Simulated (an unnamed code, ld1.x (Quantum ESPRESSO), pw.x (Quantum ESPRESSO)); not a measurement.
Equation-of-state test of one PAW potential (Nb)

Nb, PAW, made with ld1.x (Quantum ESPRESSO) 7.5 (LDA (PW92), scalar-relativistic). Core [Ar] 3d10, reference 4s2 4p6 4d4 5s1 5p0. Waves: 4s (bound): rcut 1.50, rcutus 1.75 bohr; 5s (bound): rcut 1.50, rcutus 1.75 bohr; 4p (bound): rcut 2.25, rcutus 2.40 bohr; 5p (bound, empty): rcut 2.25, rcutus 2.40 bohr; 4d (bound): rcut 1.10, rcutus 1.55 bohr; 4d channel at 0.75 Ry: rcut 1.10, rcutus 1.55 bohr. Local part: all-electron potential smoothed inside 2.30 bohr (lloc = -1). Core correction: Bessel-smoothed model core inside 1.50 bohr. Augmentation charge: BESSEL, radius 1.05 bohr.

Atomic tests: cutoffs needed: 40 Ry and 50 Ry (the cutoffs (Ry, on a coarse ladder) from which the occupation-weighted sum of valence levels, in a spherical-Bessel basis at the reference potential, stays within 10 and 1 mRy of its value at 400 Ry); ghost test: no extra level below or beside the all-electron valence levels (s, p, d, f tested) (spherical-Bessel basis up to 400 Ry, 20 bohr box); configuration tests: test run stopped at test 5 of 9 (negative rho).

Crystal test: fcc Nb in pw.x 7.5, no spin, 14³ k-points, Fermi–Dirac smearing 0.01 Ry, cutoffs 60/480 Ry. The lattice is a test structure that the element need not adopt, and mesh and smearing are coarse.

pw.x input:

```
&control
  calculation='scf', prefix='x', pseudo_dir='./', outdir='./tmp', tstress=.true., disk_io='none'
/
&system
  ibrav=0, nat=1, ntyp=1, ecutwfc=60, ecutrho=480, nbnd=14,
  occupations='smearing', smearing='fd', degauss=0.01
/
&electrons
  conv_thr=1e-09, mixing_beta=0.4, electron_maxstep=70
/
ATOMIC_SPECIES
Nb 1.0 Nb.UPF
CELL_PARAMETERS angstrom
  0.00000000 2.06834613 2.06834613
  2.06834613 0.00000000 2.06834613
  2.06834613 2.06834613 0.00000000
ATOMIC_POSITIONS crystal
Nb 0.0000 0.0000 0.0000
K_POINTS automatic
14 14 14 0 0 0
```

```bash
pw.x < Nb.scf.in > Nb.scf.out
```

Problem. How does the run end?

Solution. Failed: no self-consistency to 1e-9 Ry within 70 iterations. Atomic configuration tests: test run stopped at test 5 of 9 (negative rho). The log shows:

```
     lattice parameter (alat)  =       5.5276  a.u.
     unit-cell volume          =     119.4253 (a.u.)^3
     number of electrons       =        13.00
     number of Kohn-Sham states=           14
     kinetic-energy cutoff     =      60.0000  Ry
     charge density cutoff     =     480.0000  Ry
     scf convergence threshold =      1.0E-09
     Exchange-correlation= SLA  PW   NOGX NOGC
     number of k points=   104  Fermi-Dirac smearing, width (Ry)=  0.0100
     iteration #  1     ecut=    60.00 Ry     beta= 0.40
     total energy              =    -326.06195315 Ry
     estimated scf accuracy    <       0.56783142 Ry
     iteration #  2     ecut=    60.00 Ry     beta= 0.40
     total energy              =    -326.08016676 Ry
     estimated scf accuracy    <       0.13282697 Ry
     iteration #  3     ecut=    60.00 Ry     beta= 0.40
     total energy              =    -326.05037755 Ry
     estimated scf accuracy    <       0.05229323 Ry
     iteration #  4     ecut=    60.00 Ry     beta= 0.40
     total energy              =    -326.05732976 Ry
     estimated scf accuracy    <       0.07274813 Ry
     [... 62 iterations left out ...]
     iteration # 67     ecut=    60.00 Ry     beta= 0.40
     negative rho (up, down):  7.579E-01 0.000E+00
     total energy              =    -337.27781290 Ry
     estimated scf accuracy    <     145.69136866 Ry
     iteration # 68     ecut=    60.00 Ry     beta= 0.40
     negative rho (up, down):  8.253E-01 0.000E+00
     total energy              =    -338.31368988 Ry
     estimated scf accuracy    <     142.67193921 Ry
     iteration # 69     ecut=    60.00 Ry     beta= 0.40
     total energy              =    -304.46926854 Ry
     estimated scf accuracy    <     141.55975833 Ry
     iteration # 70     ecut=    60.00 Ry     beta= 0.40
     total energy              =    -326.14887259 Ry
     estimated scf accuracy    <       1.00806534 Ry
     convergence NOT achieved after  70 iterations: stopping
     Message from routine punch:
     Nothing written, as per user request (disk_io='none')
```
